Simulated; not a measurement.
The cell is an ordered 4-atom cell of ZnHgTe2 on the zincblende lattice (P-4m2); cell and atoms were relaxed with r2SCAN. It is tetragonal, P-4m2 (No. 115); conventional cell a = 4.471 Å, c = 6.373 Å, 31.85 Å³ an atom. Zn has 4 Te at 2.67 Å; Te has 2 Zn at 2.67 Å and 2 Hg at 2.83 Å; Hg has 4 Te at 2.83 Å.

3 runs of a PAW code on this cell differ in the functional (and in the settings that go with it). Levels are in eV from each run's valence top; v1 is the last filled band, c1 the first empty one.

Run A, mean stress +1.4 GPa (compression positive):

| point | v2 | v1 | c1 | c2 |
| --- | --- | --- | --- | --- |
| Γ | 0.00 | 0.00 | 0.07 | 2.08 |
| X | -1.27 | -0.71 | 2.53 | 2.59 |
| M | -2.11 | -2.02 | 1.33 | 2.48 |
| Z | -0.99 | -0.99 | 2.24 | 2.26 |

Run B, mean stress +0.3 GPa (compression positive):

| point | v2 | v1 | c1 | c2 |
| --- | --- | --- | --- | --- |
| Γ | 0.00 | 0.00 | 0.91 | 2.84 |
| X | -1.38 | -0.75 | 3.42 | 3.45 |
| M | -2.26 | -2.16 | 2.01 | 3.13 |
| Z | -1.05 | -1.05 | 3.00 | 3.10 |

Run C, mean stress 0.0 GPa (compression positive):

| point | v2 | v1 | c1 | c2 |
| --- | --- | --- | --- | --- |
| Γ | 0.00 | 0.00 | 0.47 | 2.35 |
| X | -1.32 | -0.72 | 2.89 | 2.90 |
| M | -2.18 | -2.08 | 1.54 | 2.75 |
| Z | -1.01 | -1.01 | 2.46 | 2.58 |

Question: Match the runs to PBE, r2SCAN, HSE06.

Answer: A is PBE, B is HSE06, C is r2SCAN. In order of the gap: PBE 0.07, r2SCAN 0.47, HSE06 0.91 eV. The stress vanishes for r2SCAN, which relaxed the cell.

These are computed values for a spin-unpolarised cell that may be hypothetical; none is a measurement.

Spin-orbit coupling is left out; in compounds of Pb, Bi, Tl or Hg it can lower a gap by up to about 1 eV, split its edges or invert the bands.

The stress of a hybrid is loosely converged in these runs.

Gaps or overlaps of about a tenth of an eV are at the limit of these meshes: between the points read a gap can be smaller or closed.

The meshes of the hybrids are coarse, so their gaps aren't converged to the digits shown.

Wall-clock times with 4 atoms in the input: PBE band structure, 14 s; r2SCAN single point, 18 s; PBE relaxation, 36 s; r2SCAN relaxation, 77 s; HSE06 single point, 3.7 min. They ran on 2 threads (processor not recorded). This isn't a like-for-like benchmark. The program was a development build.
